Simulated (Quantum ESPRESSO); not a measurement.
HfGe:

```
Hf Ge
1.0
     3.59577    0.00000    0.00000
     0.00000    3.59577    0.00000
     0.00000    0.00000    3.59577
Hf Ge
1 1
Direct
  0.00000 0.00000 0.00000
  0.50000 0.50000 0.50000
```

The cell was built by a generator and needn't be a form met in nature.

| Item | Value |
| --- | --- |
| Program | Quantum ESPRESSO 7.5 |
| Task | phonons |
| Functional | RPBE |
| Potentials or basis | GBRV 1.5 PBE |
| Cutoff | 612 eV |
| Density cutoff | 4898 eV |
| k mesh | 5 × 5 × 5 |
| Occupations | cold, width 0.2 eV |
| Spin | no spin polarisation |
| Mixing beta | 0.5 |
| Most SCF iterations | 120 |
| SCF threshold | 4e-10 Ry |

The cell and the atoms were relaxed first, to 19.30 Å³/atom (a = 3.379 Å, b = 3.379 Å, c = 3.379 Å, α = 90.00°, β = 90.00°, γ = 90.00°), and the response was taken there.

Which optical modes does the crystal have at the zone centre, and which show in infrared and Raman spectra?

The optical modes are T1u. Infrared active: T1u. None is Raman active.

Optical modes at Γ, degenerate ones joined:
| cm⁻¹ | components | symmetry | active in |
| --- | --- | --- | --- |
| 131 | 3 | T1u | IR |

Caveat: the k mesh is coarse; the mesh is thin for the phonons of a metal; the potentials were made for another functional, which shifts forces and pressure; the volume moved by over 15 % at a fixed basis, so the end points are rough.

Run time: the RPBE phonon run behind this took 3.5 min of wall time on one thread of Arm Neoverse V1. The host was shared, so the time is rough.
